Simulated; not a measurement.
CdO (zincblende), relaxed with r2SCAN in a PAW code. The symmetry is F-43m (No. 216, cubic); conventional cell a = 5.071 Å, 16.30 Å³ an atom. Around Cd lie 4 O at 2.20 Å; around O lie 4 Cd at 2.20 Å.

The axes x, y and z are those of this cell:
```
Cd O
1.0
     0.00000    2.53572    2.53572
     2.53572    0.00000    2.53572
     2.53572    2.53572    0.00000
Cd O
1 1
Cartesian
  0.0000 0.0000 0.0000
  1.2679 1.2679 1.2679
```

Unstrained: HSE06 gives a direct gap of 0.990 eV at Γ. Meshes: HSE06 6×6×6. Strains are changes of length per length, and xy shears are angles. After each strain the atoms were relaxed again with r2SCAN within the symmetry that the strain leaves, so tilts or polar shifts that break it weren't tested; points keep the names that they have in the unstrained zone. Values at 0 K without nuclear motion; spin polarisation is off, and the phase may be a hypothetical one.

Task: Estimate what uniaxial +2.5 % along x, other directions held does to the gap.

Result: HSE06: the gap goes from 0.990 to 0.966 eV (-0.024 eV); with HSE06 the top three valence levels at Γ, degenerate before, become 2+1 from the top over 58 meV.

Task: Apply xy shear, engineering strain (angle) +1.5 %. How far does the gap move, against the unstrained cell?

Result: HSE06: the gap goes from 0.990 to 0.986 eV (-0.004 eV).

Task: Apply uniaxial -3.0 % along z, other directions held. How far does the gap move, against the unstrained cell?

Result: HSE06: the gap goes from 0.990 to 0.949 eV (-0.041 eV); with HSE06 the top three valence levels at Γ, degenerate before, become 1+2 from the top over 70 meV.

Task: Apply isotropic -1.5 % on every length. How far does the gap move, against the unstrained cell?

Result: HSE06: the gap goes from 0.990 to 0.993 eV (+0.003 eV).

Task: Apply epitaxial +1.5 % in the plane normal to [111], free normal strain -1.81 %. How far does the gap move, against the unstrained cell?

Result: HSE06: the gap goes from 0.990 to 0.979 eV (-0.011 eV).

Spin-orbit coupling is left out.

The meshes of the hybrids are coarse, so their gaps aren't converged to the digits shown.

The splittings at Γ are without spin-orbit coupling, which regroups them where it is of like size or larger.

Time and hardware: 6 timed runs behind this (HSE06 single point; inputs of 2 atoms) needed 72 s to 1.7 min of wall time each (median 82 s), on 2 threads (processor not recorded). Launch command: `dft run input.yaml --threads 2 --pin off --max-ram 2211MiB --backend cpu --events-out ev --progress --plain --runs-dir out`. The program was a development build.
